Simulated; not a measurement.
# Ca2Ta3O: competing structures

Level of theory: DFT PBE, scalar-relativistic, plane waves, PAW. Settings: cutoff 420 eV, Γ-centred meshes spaced at most about 0.3 Å⁻¹, and about 0.25 Å⁻¹ or finer for metals (2π included), Gaussian smearing. No spin polarisation.

Formation energies are uncorrected and refer to the elements' standard structures at the same level (O₂ as a molecule).

All energies are static (0 K, no zero-point motion). Larger cells and other orderings weren't all tried, so the list isn't exhaustive. Weakly bound directions are ill-defined at this level, which has no dispersion term (P6/mmm at 36.7 Å³/atom), and this can change margins and order among such cells. Spin–orbit coupling, which can matter for Ta, is left out. A magnetic state wasn't ruled out in cells without spin, among them P4mm at 23.5 Å³/atom, P4mm at 21.2 Å³/atom, P6/mmm at 36.7 Å³/atom, P6/mmm at 24.4 Å³/atom.

Invented guesses were relaxed alike, and ends that match in structure were merged. ΔE counts from the first row. Coordination counts Ca or Ta atoms around O (for each partner element, those within 1.25 times its shortest distance or 1.15 times the sum of covalent radii, where it is the nearest in units of that sum or under 1.3; a plus sign parts groups by distance over the sum of covalent radii). The ends were matched against large subsets of the Crystallography Open Database and the Materials Project, so a missing match doesn't prove that a structure is unreported.

| # | reached from | type and space group | atoms | Å³/atom | coordination | ΔE (meV/atom) | gap on mesh (eV) | in databases |
| --- | --- | --- | --- | --- | --- | --- | --- | --- |
| 1 | random cell | P4mm (No. 99) | 6 | 23.5 | O 2 | 0 | 0.00 | no match |
| 2 | Dy2CuAg3 type (P4mm) | P4mm (No. 99) | 6 | 21.2 | O 5 | 346 | 0.00 | no match |
| 3 | random cell | P6/mmm (No. 191) | 6 | 36.7 | O 2+6 | 797 | 0.00 | no match |
| 4 | random cell | P6/mmm (No. 191) | 6 | 24.4 | O 6 | 1127 | 0.00 | no match |

The lowest: Space group P4mm (No. 99), tetragonal, a = 3.938 Å, c = 9.103 Å. Around Ca on its first site lie 4 O at 2.83 Å and 4 Ta at 3.19 Å; Ca on its second site has 1 O at 2.25 Å, 4 Ta at 3.53 Å and 8 Ca at 3.91–3.94 Å; Ta on a site of symmetry 2mm has 6 Ta at 2.72–2.78 Å and 2 Ca at 3.53 Å; Ta on a site of symmetry 4mm has 1 O at 2.05 Å, 4 Ta at 2.72 Å and 4 Ca at 3.19 Å; O has 1 Ta at 2.05 Å, 1 Ca at 2.25 Å and 4 Ca at 2.83 Å. Its energy over the elements is −0.30 eV/atom. Whether it is stable depends on the other phases of the system, which aren't compared here. An observed structure of this formula, if there is one, may be missing.

```
Ca Ta O
1.0
     3.93815    0.00000    0.00000
     0.00000    3.93815    0.00000
     0.00000    0.00000    9.10325
Ca Ta O
2 3 1
Direct
  0.50000 0.50000 0.03463
  0.00000 0.00000 0.33578
  0.00000 0.50000 0.65807
  0.50000 0.00000 0.65807
  0.00000 0.00000 0.86370
  0.00000 0.00000 0.08910
```

The second: Space group P4mm (No. 99), tetragonal, a = 3.218 Å, c = 12.294 Å. Around Ca on its first site lie 4 Ca at 3.22 Å, 4 Ta at 3.28 Å, 1 Ta at 3.50 Å, 1 Ta at 3.76 Å and 4 O at 4.02 Å; Ca on its second site is surrounded by 1 O at 2.60 Å, 4 Ca at 3.22 Å and 8 Ta at 3.33–3.46 Å; around Ta on its first site lie 4 Ta at 2.67 Å, 4 Ta at 3.22 Å, 4 Ca at 3.46 Å and 1 Ca at 3.76 Å; O is surrounded by 4 Ta at 2.28 Å, 1 Ca at 2.60 Å, 4 O at 3.22 Å and 8 Ca at 4.02–4.14 Å; 2 more sites not described. Counting Ca or Ta atoms around O, the first has O 2 and the second has O 5. Cells relaxed within their symmetry can be saddle points.

```cif
data_structure
_symmetry_space_group_name_H-M 'P4mm'
_symmetry_Int_Tables_number 99
_cell_length_a 3.2184
_cell_length_b 3.2184
_cell_length_c 12.2936
_cell_angle_alpha 90.000
_cell_angle_beta 90.000
_cell_angle_gamma 90.000
_cell_volume 127.34
loop_
_atom_site_label
_atom_site_type_symbol
_atom_site_symmetry_multiplicity
_atom_site_Wyckoff_symbol
_atom_site_fract_x
_atom_site_fract_y
_atom_site_fract_z
_atom_site_occupancy
Ca1 Ca 1 a 0.00000 0.00000 0.99384 1
Ca2 Ca 1 b 0.50000 0.50000 0.47546 1
Ta1 Ta 1 a 0.00000 0.00000 0.68760 1
Ta2 Ta 1 a 0.00000 0.00000 0.27823 1
Ta3 Ta 1 b 0.50000 0.50000 0.80131 1
O1 O 1 b 0.50000 0.50000 0.26357 1
```

Some types were kept out of the candidates beforehand, so the set may lack a known form.
